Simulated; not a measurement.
Theory: DFT PBE, scalar-relativistic, plane waves, PAW. Settings: cutoff 420 eV, Γ-centred meshes spaced at most about 0.3 Å⁻¹, and about 0.25 Å⁻¹ or finer for metals (2π included), Gaussian smearing. Collinear spin in cells that started with moments and kept them past the coarse steps, no spin elsewhere.

These are static total energies at zero pressure.

Compare these two cells of RuPt₃, each relaxed at this level.

A. (site moments under 0.1 μB)

```xyz
4
Lattice="3.9285 0.0000 0.0000 0.0000 3.9285 0.0000 0.0000 0.0000 3.9285" Properties=species:S:1:pos:R:3 pbc="T T T"
Ru    0.0000    0.0000    0.0000
Pt    0.0000    1.9643    1.9643
Pt    1.9643    0.0000    1.9643
Pt    1.9643    1.9643    0.0000
```

B. (site moments Ru 1.4 (×2); Pt 0.2 (×6) μB)

```xyz
8
Lattice="5.0253 0.0000 0.0000 0.0000 5.0253 0.0000 0.0000 0.0000 5.0253" Properties=species:S:1:pos:R:3 pbc="T T T"
Ru    0.0000    0.0000    0.0000
Ru    2.5126    2.5126    2.5126
Pt    1.2563    0.0000    2.5126
Pt    2.5126    3.7690    0.0000
Pt    3.7690    0.0000    2.5126
Pt    2.5126    1.2563    0.0000
Pt    0.0000    2.5126    3.7690
Pt    0.0000    2.5126    1.2563
```

Question: Which form is favoured at zero pressure, and by what margin per atom?

Answer: A is lower, by 234 meV/atom. A has the Cu3Au (L1_2) type, space group Pm-3m (No. 221), 15.2 Å³/atom and no gap on its mesh; B has the A15 type, space group Pm-3n (No. 223), 15.9 Å³/atom and no gap. Counting all near atoms (those within 1.25 times the shortest distance at each site; a plus sign parts nearer from farther groups), A has Ru 12, Pt 12 and B has Ru 12, Pt 2+12. Their magnetic states differ too. The denser one is the lower, and pressure would at first widen the difference. Even the lower one lies +0.07 eV/atom against the reference forms of the elements (uncorrected), so neither is stable at this level. Both come from invented guesses.

Spin–orbit coupling, which can matter for Pt, is left out. Another magnetic order may lie lower. Cells relaxed within their symmetry can be saddle points.

Timing: of two of the runs behind this (PBE cell relaxation; inputs of 4 to 8 atoms), the shorter took 70 s of wall time and the longer 2.4 min, on one thread of Intel Xeon 6975P-C (Granite Rapids). Launch command: `dft run input.yaml --threads 1 --pin off --max-ram 2560MiB --backend cpu --events-out ev --progress --plain --runs-dir out`. The hosts were shared with other jobs. The program was a development build.
